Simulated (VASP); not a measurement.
Write the native input for VASP 6.6.1 that does the following.

- Task: relaxation of the atoms
- Functional: r2SCAN
- Potentials or basis: VASP PAW PBE potentials, release 64 (Cl)
- Cutoff: 600 eV
- k mesh: 1 × 1 × 1
- Occupations: gaussian, width 0.01 eV
- Spin: no spin polarisation
- Further INCAR settings: ALGO = Normal; EDIFF = 1e-07; ISYM = 0; IBRION = 2; EDIFFG = -0.005; NSW = 30

The structure of Cl2 lies in POSCAR:

```
Cl
1.0
   12.0000000000      0.0000000000      0.0000000000
    0.0000000000     12.4000000000      0.0000000000
    0.0000000000      0.0000000000     13.0000000000
Cl
2
Direct
    0.5000000000      0.5000000000      0.4235384615
    0.5000000000      0.5000000000      0.5764615385
```

These files were run (other wordings do the same):

INCAR

```
PREC = Accurate ; ENCUT = 600
EDIFF = 1E-7 ; ISMEAR = 0
SIGMA = 0.01 ; LREAL = F
LASPH = T ; NELM = 80
ALGO = Normal ; ISIF = 2
LWAVE = F ; LCHARG = F
METAGGA = R2SCAN ; LMIXTAU = T
IBRION = 2 ; NSW = 30
EDIFFG = -0.005 ; ISYM = 0
```

KPOINTS

```
regular mesh
0
Gamma
  1 1 1
```

Potentials or basis: VASP PAW PBE potentials, release 64 (Cl).

Run with:

```bash
$ cat potpaw_PBE.64/Cl/POTCAR > POTCAR
$ mpirun -np 1 vasp_std > vasp.out
```

It gave:

The energy gained by relaxing is 1.1 meV/atom and the ionic steps are 4. The largest force after relaxing is 0.004 eV/Å and the gap between the frontier levels is 3.55 eV.

Caveat: the PAW data sets were made with another functional, which shifts forces and pressure a little.

Run time: 30 min on 1 thread of Intel(R) Xeon(R) Platinum 8488C (Sapphire Rapids) (shared host), peak memory 2.4 GiB.
